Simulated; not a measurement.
Ag$_{3}$Sb, a known structure type with other elements, at an estimated volume

```xyz
8
Lattice="5.9523 0.0362 -0.0210 0.0293 4.7952 -0.0101 -0.0184 -0.0109 5.1814" Properties=species:S:1:pos:R:3 pbc="T T T"
Ag    1.5243    0.0274    4.3311
Ag    4.4945    0.0194    4.3463
Ag    4.5053    2.3905    0.8665
Ag    1.4987    2.4415    0.7979
Sb    5.8986    0.1152    1.6454
Sb    2.9709    2.3721    3.4244
Ag    5.9480    2.4159    3.4690
Ag    2.9737    0.0332    1.6619
```

The numbers come from plane-wave PAW DFT: r2SCAN, no spin polarisation, 500 eV, 3×4×4 (shifted by 0.5, 0, 0.5 steps) k points, fermi-dirac occupations (width 0.1 eV). Nothing was relaxed.

Problem. What does the stress say?

Solution. The pressure is 5.1 GPa (compression positive), so with the atoms held at these fractions the cell would first expand. The principal stresses 4.0, 5.5, 5.9 GPa differ, so its shape would change too.

Problem. Is it stable against the elements?

Solution. 0.07 eV an atom against the elements' usual phases (free molecules for gases, crystals otherwise, with no correction for O₂ or N₂), so at this geometry it isn't bound against them. Relaxing would lower it.

Problem. Is there a gap?

Solution. Counting bands on this mesh leaves a gap of 0.14 eV, but it is narrow, so a finer mesh and a narrower smearing would have to settle it.

Problem. Describe some of the short contacts.

Solution. Ag–Sb at 2.78 Å: least valence density 0.32 e/Å³ and ELF 0.34 there. Ag–Ag at 2.89 Å: least valence density 0.21 e/Å³ and ELF 0.14 there. Both are smooth PAW fields, read partly inside the augmentation spheres.

Origin: a known structure type with other elements, at an estimated volume, so it need not be a known compound. Caveats: the k mesh is coarse if the cell is a metal; the gap is not wide against the smearing.

Time and hardware: the run behind this (8 atoms in its input) needed 2.6 min on one thread (processor not recorded). The program was a development build.
